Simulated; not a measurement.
Relaxation: MnO₂

The command:

```bash
dft run input.yaml --threads 2 --pin off --max-ram 4096MiB --backend cpu --events-out ev --progress --plain --runs-dir out
```

input.yaml:

```yaml
crystal:
  lattice:
    - [4.48247971, 0.0, 0.0]
    - [0.0, 4.48247971, 0.0]
    - [0.0, 0.0, 2.94656555]
  atoms:
    - { symbol: Mn, position: [0.0, 0.0, 0.0], spin: 3.0 }
    - { symbol: Mn, position: [0.5, 0.5, 0.5], spin: 3.0 }
    - { symbol: O, position: [0.304, 0.304, 0.0] }
    - { symbol: O, position: [0.696, 0.696, 0.0] }
    - { symbol: O, position: [0.804, 0.196, 0.5] }
    - { symbol: O, position: [0.196, 0.804, 0.5] }
kpoints:
  mp_grid: { grid: [5, 5, 8], shift: [0, 0, 0] }
magnetization:
  spin_polarized: true
scf:
  occupations: { method: fermi_dirac }
  lower_state_search: "off"
hamiltonian:
  pseudopotentials: { kind: paw }
  xc: r2scan
  hubbard:
    projectors: all-electron-ortho-atomic
    sites: [{ species: Mn, l: d, u_eff: 4.53 }]
basis:
  ecutwfc: 500
  fft_grid_basis: typed
relax:
  max_steps: 40
  cell: { p_target: 5.0 }
output:
  forces: true
  stress: true
  eigenvalues: true
  bader: true
  populations: true
  elf: true
  write_potential: true
  volumetric_format: npy
  dos:
    e_range: [-12, 8]
    de: 0.05
    projected: { site_lists: { Mn: [Mn], O: [O] } }
  write_density: true
checkpoint:
  read: saved_state
```

Origin of the cell: a known structure type with other elements, at an estimated volume, so it need not be a known compound.

The smearing width isn't typed, so it takes its default of 0.1 eV.

The saved state is a converged single point of the same cell, with its larger moments on Mn1 up, Mn2 up.

Steps («new basis» is an SCF on plane waves selected anew at the same cell):

```json
{"step": "1", "ΔH (meV/atom)": "0.0", "max force component (eV/Å)": "0.164", "P (GPa)": "-3.25", "volume (Å³)": "59.20", "SCF iterations": "11", "step was": "accepted"}
{"step": "2", "ΔH (meV/atom)": "-10.8", "max force component (eV/Å)": "0.055", "P (GPa)": "-0.45", "volume (Å³)": "57.91", "SCF iterations": "11", "step was": "accepted"}
{"step": "3", "ΔH (meV/atom)": "-16.8", "max force component (eV/Å)": "0.002", "P (GPa)": "6.22", "volume (Å³)": "55.65", "SCF iterations": "12", "step was": "accepted"}
{"step": "4", "ΔH (meV/atom)": "-17.1", "max force component (eV/Å)": "0.000", "P (GPa)": "4.78", "volume (Å³)": "56.05", "SCF iterations": "9", "step was": "accepted"}
{"step": "5", "ΔH (meV/atom)": "-17.1", "max force component (eV/Å)": "0.000", "P (GPa)": "5.00", "volume (Å³)": "55.99", "SCF iterations": "7", "step was": "accepted"}
{"step": "6", "ΔH (meV/atom)": "-16.5", "max force component (eV/Å)": "0.000", "P (GPa)": "5.01", "volume (Å³)": "55.99", "SCF iterations": "12", "step was": "new basis"}
```

Step 1, with forces in eV/Å:

```xyz
6
Lattice="4.482 0.000 0.000 0.000 4.482 0.000 0.000 0.000 2.947" Properties=species:S:1:pos:R:3:forces:R:3 pbc="T T T" step=1
Mn    0.000    0.000    0.000    0.000    0.000    0.000
Mn    2.241    2.241    1.473    0.000    0.000    0.000
O     1.363    1.363    0.000    0.164    0.164    0.000
O     3.120    3.120    0.000   -0.164   -0.164    0.000
O     3.604    0.879    1.473    0.164   -0.164    0.000
O     0.879    3.604    1.473   -0.164    0.164    0.000
```

Step 2, with forces in eV/Å:

```xyz
6
Lattice="4.428 0.000 0.000 0.000 4.428 0.000 0.000 0.000 2.954" Properties=species:S:1:pos:R:3:forces:R:3 pbc="T T T" step=2
Mn    0.000    0.000    0.000    0.000    0.000    0.000
Mn    2.214    2.214    1.477    0.000    0.000    0.000
O     1.352    1.352    0.000    0.055    0.055    0.000
O     3.075    3.075    0.000   -0.055   -0.055    0.000
O     3.566    0.861    1.477    0.055   -0.055    0.000
O     0.861    3.566    1.477   -0.055    0.055    0.000
```

Step 3, with forces in eV/Å:

```xyz
6
Lattice="4.369 0.000 0.000 0.000 4.369 0.000 0.000 0.000 2.916" Properties=species:S:1:pos:R:3:forces:R:3 pbc="T T T" step=3
Mn    0.000    0.000    0.000    0.000    0.000    0.000
Mn    2.184    2.184    1.458    0.000    0.000    0.000
O     1.335    1.335    0.000   -0.002   -0.002    0.000
O     3.034    3.034    0.000    0.002    0.002    0.000
O     3.520    0.849    1.458   -0.002    0.002    0.000
O     0.849    3.520    1.458    0.002   -0.002    0.000
```

Step 4, with forces in eV/Å:

```xyz
6
Lattice="4.384 0.000 0.000 0.000 4.384 0.000 0.000 0.000 2.916" Properties=species:S:1:pos:R:3:forces:R:3 pbc="T T T" step=4
Mn    0.000    0.000    0.000    0.000    0.000    0.000
Mn    2.192    2.192    1.458    0.000    0.000    0.000
O     1.340    1.340    0.000    0.000    0.000    0.000
O     3.045    3.045    0.000    0.000    0.000    0.000
O     3.532    0.853    1.458    0.000    0.000    0.000
O     0.853    3.532    1.458    0.000    0.000    0.000
```

Step 6, with forces in eV/Å:

```xyz
6
Lattice="4.384 0.000 0.000 0.000 4.384 0.000 0.000 0.000 2.914" Properties=species:S:1:pos:R:3:forces:R:3 pbc="T T T" step=6
Mn    0.000    0.000    0.000    0.000    0.000    0.000
Mn    2.192    2.192    1.457    0.000    0.000    0.000
O     1.339    1.339    0.000    0.000    0.000    0.000
O     3.044    3.044    0.000    0.000    0.000    0.000
O     3.531    0.853    1.457    0.000    0.000    0.000
O     0.853    3.531    1.457    0.000    0.000    0.000
```

```yaml
Enthalpy_lowered_by: 16.5 meV/atom
Volume_change: -5.42 %
Final_pressure: 5.01 GPa
Relaxation_steps_listed: 6
Site_moments_at_the_end_small_spheres_which_read_low: Mn1 +2.9, Mn2 +2.9 μB
Total_moment: 6.04 μB
```

Caveats: the magnetic state was chosen at the start cell and may not be the lowest after relaxing; the relaxation held the start's symmetry, so the end may be a saddle point.

It ran for 84 s of wall time on 2 CPU thread(s) of a shared host, from a saved density.
